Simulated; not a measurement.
Level of theory: DFT PBE, scalar-relativistic, plane waves, PAW. All cells share a 420 eV cutoff and Γ-centred k meshes spaced at most about 0.3 Å⁻¹ (about 0.25 or finer for metals, 2π included). No spin polarisation.

These are static total energies at zero pressure.

Two forms of LiP2 were relaxed alike.

A. Space group Pmmn (No. 59), orthorhombic, a = 3.315 Å, b = 7.647 Å, c = 4.157 Å. Li has 8 P at 2.65–2.80 Å and 2 Li at 3.32 Å; P has 2 P at 2.19 Å and 4 Li at 2.65–2.80 Å.

B. Space group P4/mbm (No. 127), tetragonal, a = 6.410 Å, c = 2.515 Å. Around Li lie 2 Li at 2.51 Å and 4 P at 2.56 Å; P has 1 P at 2.15 Å, 2 P at 2.51 Å and 2 Li at 2.56 Å.

Problem. Which form is favoured at zero pressure, and by what margin per atom?

Solution. A is lower, by 216 meV/atom. A has space group Pmmn (No. 59), 17.6 Å³/atom and no gap on its mesh; B has space group P4/mbm (No. 127), 17.2 Å³/atom and no gap. Counting P atoms around Li (those within 1.25 times the shortest such distance or 1.15 times the sum of covalent radii, 1.27 where that leaves under three), A has Li 8 and B has Li 4. A holds P–P chains (shortest 2.19 Å); B holds P–P pairs (shortest 2.15 Å). Both come from invented guesses.

Cells relaxed within their symmetry can be saddle points.
